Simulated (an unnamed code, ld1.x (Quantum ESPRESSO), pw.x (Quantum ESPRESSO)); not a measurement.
## Equation-of-state test of one TM potential (Si)

silicon, norm-conserving Troullier–Martins (Kleinman–Bylander form), made with ld1.x (Quantum ESPRESSO) 7.5 (PBEsol, scalar-relativistic). Core [Ne], reference 3s2 3p2. Waves: 3p (bound): rc 1.45 bohr; 3s (bound): rc 1.30 bohr. Local part: the s channel. Core correction: none.

Crystal test: diamond Si in pw.x 7.5, no spin, 9³ k-points, Fermi–Dirac smearing 0.01 Ry, cutoffs 110/440 Ry. The reference is all-electron LAPW (unnamed code) with the same functional, mesh and smearing; V0 and B0 come from Birch–Murnaghan fits to the pressures at five volumes. Errors are pseudo minus all-electron; Δ is the rms difference of the E(V) curves that follow from these fits, minima aligned, over ±6 % about the mean V0. Mesh and smearing are coarse, so the numbers serve the comparison and aren't converged zero-temperature values; the lattice is a test structure that the element need not adopt.

```csv
V (Å³/atom),P all-electron (GPa),P pseudo (GPa)
19.005,5.52,9.76
19.505,2.66,6.62
20.005,0.14,3.84
20.505,-2.06,1.40
21.005,-4.00,-0.75
```

All-electron: a0 = 5.432 Å (V0 = 20.04 Å³/atom), B0 = 93.4 GPa.

Pseudopotential: mean pressure error (GPa): +3.72; a0 (Å): 5.502; a0 error (%): +1.29; B0 error (%): -5.9; Δ (meV/atom): 15.6. This is a poor potential for the solid.

**Question.** At the middle volume, how do free energy and pressure move when the wave cutoff is lowered (ecutrho kept at four times it)?

**Answer.**

```
cutoff (Ry)  shift of F (meV/atom)  shift of P (GPa)
         50                  +76.9             -1.26
         66                  +42.5             -0.56
         88                   +5.9             -0.36
```

The run at the middle volume (35 k-points, 7 iterations) took about 13 s on one core of a shared host (AMD EPYC 9R45 96-Core Processor, 96 threads, 376 GiB, load 41).
